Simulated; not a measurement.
Trial structures of NaPt2BrO2: starts and ends

These are results of DFT PBE, scalar-relativistic, plane waves, PAW, not measurements. All cells share a 420 eV cutoff and Γ-centred k meshes spaced about 0.3 Å⁻¹ or finer (0.25 for metals, 2π included). No spin polarisation in the final relaxations.

Each guess was relaxed in cell and atoms at zero pressure, within the symmetry of its start. All energies are static (0 K, no zero-point motion). Coordination counts Br or O atoms around Na and Pt (for each partner element, those within 1.25 times its shortest distance or 1.15 times the sum of covalent radii, where it is the nearest in units of that sum or under 1.3).

```
guess       made from  start group  V start (Å³/atom)  end group  V end (Å³/atom)  coordination at the end  gap on mesh (eV)  E over the lowest end (meV/atom)
    1   CeB2Ir2C type       I4/mmm               15.4     I4/mmm             18.0               Na 6, Pt 4                 0                                77
    2   LuNi2B2C type       I4/mmm               15.4     I4/mmm             22.0               Na 4, Pt 4                 0                                 0
    3  SrEuP2Pt2 type        P-3m1               17.4      P-3m1             14.9               Na 6, Pt 6                 0                               143
    4  CeB2Ru2Rh type         Cmmm               16.2          ?                ?                        ?                 ?                                 ?
```

Guess 4 as it starts:

```
Na Pt Br O
1.0
     3.00010   -5.06514    0.00000
     3.00010    5.06514    0.00000
     0.00000    0.00000    3.20737
Na Pt Br O
1 2 1 2
Direct
  0.00000 0.00000 0.00000
  0.50000 0.00000 0.50000
  0.00000 0.50000 0.50000
  0.50000 0.50000 0.50000
  0.67171 0.32829 0.00000
  0.32829 0.67171 0.00000
```

Problem. Predict the end of this guess and its energy over the lowest end.

Solution. It ends in space group Cmmm (No. 65), with a = 5.265 Å, b = 11.333 Å, c = 3.366 Å, 16.7 Å³/atom and no gap. It lies 79 meV/atom over the lowest end, within the noise of guess 1 and below guess 3. Counting Br or O atoms around Na and Pt, this end has Na 6, Pt 6 and the lowest (guess 2) has Na 4, Pt 4.

Space group Cmmm (No. 65). a = 5.265 Å, b = 11.333 Å, c = 3.366 Å, α = 90.00°, β = 90.00°, γ = 90.00°
| atom | site | symmetry | x | y | z |
| --- | --- | --- | --- | --- | --- |
| Na | 2a | mmm | 0.0000 | 0.0000 | 0.0000 |
| Pt | 4f | ..2/m | 0.7500 | 0.2500 | 0.5000 |
| Br | 2c | mmm | 0.5000 | 0.0000 | 0.5000 |
| O | 4i | m2m | 0.0000 | 0.2028 | 0.0000 |

The zero of energy is the elements' standard structures at the same level (O₂ as a molecule); no fitted shifts are applied. The references include crystalline Br.

Problem. Is the lowest end bound against the elements?

Solution. Yes: its formation energy is −0.26 eV/atom. A negative formation energy is needed for stability but isn't enough: competing phases decide.

The k mesh leaves some 4 meV/atom of noise in the energy of each metallic cell. Weakly bound directions are ill-defined at this level, which has no dispersion term (I4/mmm at 22.0 Å³/atom), and this can change margins and order among such cells. Spin–orbit coupling, which can matter for Pt, is left out. The zero gap of I4/mmm at 22.0 Å³/atom may come from the functional, which often closes small gaps, or the cell may be a true semimetal. The reference form of Br is held partly by dispersion forces, which this level lacks. Cells relaxed within their symmetry can be saddle points. A lower structure may well exist outside this small set. Some candidate types were left out of the draw beforehand, so a known form may be missing.

Timing: 8 of the runs behind this (PBE cell relaxation; inputs of 6 atoms) took 21 s to 3.1 min of wall time each (median 57 s), on one thread of Arm Neoverse V2. Launch command: `dft run input.yaml --threads 1 --pin off --max-ram 2560MiB --backend cpu --events-out ev --progress --plain --runs-dir out`. The hosts were shared with other jobs. The program was a development build.
